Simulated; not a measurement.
Computed with DFT PBE, scalar-relativistic, plane waves, PAW. Settings: cutoff 420 eV, Γ-centred meshes spaced at most about 0.3 Å⁻¹, and about 0.25 Å⁻¹ or finer for metals (2π included), Gaussian smearing. No spin polarisation.

Temperature and zero-point effects are left out.

Two forms of HfTe6Mo were relaxed alike.

A.

```xyz
8
Lattice="3.7266 0.0000 0.0000 -1.8633 3.2273 0.0000 0.0000 0.0000 20.4450" Properties=species:S:1:pos:R:3 pbc="T T T"
Hf    0.0000    0.0000   20.4315
Te    0.0000    0.0000   12.8408
Te    0.0000    2.1516   14.9561
Te    1.8633    1.0758   18.5411
Te    0.0000    2.1516    1.8656
Te    1.8633    1.0758    5.5772
Te    1.8633    1.0758    9.0752
Mo    0.0000    0.0000    7.3246
```

B.

```xyz
8
Lattice="10.9401 0.0000 0.0000 -5.4701 9.4744 0.0000 0.0000 0.0000 3.1735" Properties=species:S:1:pos:R:3 pbc="T T T"
Hf    0.0000    0.0000    0.0000
Te    5.4701    7.0395    1.5868
Te    2.1087    1.2174    1.5868
Te    8.8314    1.2174    1.5868
Te    0.0000    8.4957    0.0000
Te   -1.8874    5.2266    0.0000
Te    1.8874    5.2266    0.0000
Mo    0.0000    6.3163    1.5868
```

Task: Which form is favoured at zero pressure, and by what margin per atom?

Result: A is lower, by 55 meV/atom. A has space group P3m1 (No. 156), 30.7 Å³/atom and no gap on its mesh; B has space group P-6m2 (No. 187), 41.1 Å³/atom and no gap. Counting Te atoms around Hf and Mo (those within 1.25 times the shortest such distance or 1.15 times the sum of covalent radii), A and B both have Hf 6, Mo 6. A holds Te–Te nets (shortest 3.02 Å); in B the shortest Te–Te distance is 3.17 Å, near bonding range too. Both come from invented guesses.

No dispersion correction is applied, so the spacing and binding between layers, chains or molecules are poorly described (P3m1, P-6m2), and this can change margins and order among such cells. These runs have no spin–orbit coupling, which can matter for Hf and Te. Cells relaxed within their symmetry can be saddle points.
